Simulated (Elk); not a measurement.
# Turning relativity up and down in Ta (fcc type)

```
CELL_PARAMETERS angstrom
0.00000 2.05078 2.05078
2.05078 0.00000 2.05078
2.05078 2.05078 0.00000
ATOMIC_POSITIONS crystal
Ta 0.00000 0.00000 0.00000
```

This is a prototype cell at a chosen volume, and whether it is the ground state is a separate question.

Level of theory: DFT with LDA, scalar-relativistic, in Elk 11.2.3 (with local patches); a Γ-centred 18×18×18 k mesh, Fermi–Dirac smearing of 0.082 eV, R·Kmax = 7.5, lmax = 8, sphere radii Ta 2.53 bohr, no spin polarisation. all-electron APW+lo with Dirac cores.

Spin–orbit coupling is left out of the bands (the Dirac cores keep it), which matters for the heavy atoms. Elk's basis wasn't converged run by run.

The speed of light is multiplied by the factor in the first column at a fixed cell: 100 is the non-relativistic limit, and factors under 1 make relativity stronger than in nature. Core levels are depths below the Fermi level (valence top where gapped). The bcc partner has the same volume and radius and a 17×17×17 mesh; energies are extrapolated to zero smearing.

| c/c0 | Ta 4s (eV) | Ta 4p splitting (eV) | E(fcc) − E(bcc) (meV/atom) | sphere electrons − Z, Ta |
| --- | --- | --- | --- | --- |
| 1 | 532.7 | 63.13 | 301.6 | -1.921 |
| 1.15 | 508.9 | 44.99 | 336.4 | -1.904 |
| 1.3 | 494.1 | 33.89 | 360.7 | ? |
| 2 | 466.2 | 13.28 | ? | -1.863 |
| 100 | 447.8 | 0.01 | 445.8 | -1.841 |

Task: Fill in "sphere electrons − Z, Ta" for the row "1.3".

Result: -1.892.

Task: What belongs in the row "2", column "E(fcc) − E(bcc) (meV/atom)"?

Result: 412.3.

Task: How does the Ta 4p splitting scale with c?

Result: From c/c0 = 1 to 2 it falls from 63.13 to 13.28 eV, a power of c^-2.25. First-order theory gives c^−2; the excess comes from higher orders in (Z/c)², which pull the p1/2 state in.

Cost: 10 timed runs behind this took 25 to 38 s of wall time each (median 32 s), on one thread of Arm Neoverse V2. Launch command: `OMP_NUM_THREADS=1 elk`. The hosts were shared with other jobs, which can slow a run.
